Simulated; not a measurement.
## Structures of Sc3Ir: which is lowest?

Plane-wave DFT with scalar-relativistic PAW potentials, cutoff 420 eV, Γ-centred meshes chosen by cell and gap, Gaussian smearing with energies taken to zero width. Every cell was relaxed (cell and atoms) in a run of its own, within the symmetry of its start. Functional: PBE.

Relaxed structures (starts from databases or built by putting these elements on another compound's sites):
A. Fm-3m, 4 atoms in the computed cell, a = 6.757 Å; sites (symmetry × multiplicity) Sc -43m × 8 + m-3m × 4, Ir m-3m × 4; start: built
B. Pm-3m, 4 atoms in the computed cell, a = 4.285 Å; sites (symmetry × multiplicity) Sc 4/mm.m × 3, Ir m-3m × 1; start: built

Rank them by energy. Could pressure change the order?

| structure | group | E − E(lowest) (meV/atom) | V (Å³/atom) | gap on mesh (eV) |
| --- | --- | --- | --- | --- |
| A | Fm-3m | 0.0 | 19.28 | 0.00 |
| B | Pm-3m | 42 | 19.67 | 0.00 |

A is lowest, 42 meV/atom under B. The lowest is also the densest of these, so pressure wouldn't bring one of the others in at first order. Other structures may lie lower than all of these, and vibrations aren't counted.

Spin-orbit coupling is left out, which matters for the bands of heavy elements.

Cost: of two timed runs behind this (PBE cell relaxation; inputs of 4 atoms), the shorter took 52 s of wall time and the longer 58 s, on one thread of Intel Xeon Platinum 8488C (Sapphire Rapids). Launch command: `dft run input.yaml --threads 1 --pin off --max-ram 2560MiB --backend cpu --events-out ev --progress --plain --runs-dir out`. The hosts were shared with other jobs. The program was a development build.
